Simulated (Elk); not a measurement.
**A metal with nuclear charge 44.26 (Ru–Rh)**

In a virtual crystal each site holds one averaged atom with a fractional nuclear charge, a model of a random alloy or of doping without local disorder.

Elk 11.2.3 (with local patches), all-electron APW+lo, PBE, scalar-relativistic bands, R·Kmax = 7.5, lmax = 8, energies extrapolated to zero smearing, Fermi–Dirac smearing of 0.054 eV, spheres of 2.30 bohr, meshes bcc 18×18×18, fcc 18×18×18, hcp 17×17×9; all structures at 13.01 Å³/atom, hcp at c/a = 1.62. For eight real non-magnetic metals such differences agreed with a second LAPW code within 2 meV/atom on the same meshes, but the meshes themselves leave up to 10 meV/atom. N(EF) comes from the interpolated density of states. The volume was set, not relaxed.

(1) Which structure is lowest at this volume?

Answers

(1) hcp, 70 meV/atom below fcc:

| structure | E − E(bcc, no spin) (meV/atom) | N(EF), interpolated DOS (states/eV/atom) |
| --- | --- | --- |
| bcc | 0.0 | 1.87 |
| fcc | -587.2 | 0.97 |
| hcp | -656.9 | 0.83 |

Run times: 3 timed runs behind this took 21 to 46 s of wall time each, on one thread of Arm Neoverse V1. Launch command: `OMP_NUM_THREADS=1 elk`. The hosts were shared, so the times are rough.
